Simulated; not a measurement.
Lattice vibrations of PdCl2 at Γ

All numbers below come from an electronic-structure code, DFT PBE, scalar-relativistic, plane waves, PAW. Plane waves to 420 eV; Γ-centred k mesh 12×12×10; Fermi-Dirac smearing of 0.15 eV. No spin polarisation. Phonons by linear response, acoustic sum rule imposed.

Equilibrium structure at this level:
```
CELL_PARAMETERS angstrom
3.64297 0.00000 0.00000
0.00000 3.64297 0.00000
0.00000 0.00000 4.79029
ATOMIC_POSITIONS crystal
Pd 0.50000 0.50000 0.00000
Cl 0.50000 0.50000 0.50000
Cl 0.00000 0.00000 0.00000
```

It was reached by relaxing an invented guess, and it needn't be the stable form of this composition. In a metal, frequencies depend on the k mesh and the smearing, soft modes most.

Q: Is this structure stable against zone-centre distortions?

A: No: 2 of the 6 optical modes are imaginary.

Q: List the optical modes at Γ (i marks imaginary ones).

A:
| frequency (meV) | degeneracy |
| --- | --- |
| 5.7i | 2 |
| 17.1 | 1 |
| 25.6 | 2 |
| 38.5 | 1 |

Timing: the PBE phonon run behind this took 7.7 min of wall time on one thread of Arm Neoverse N1, with a peak memory of 1.3 GiB. The host was shared with other jobs. The program was a development build.
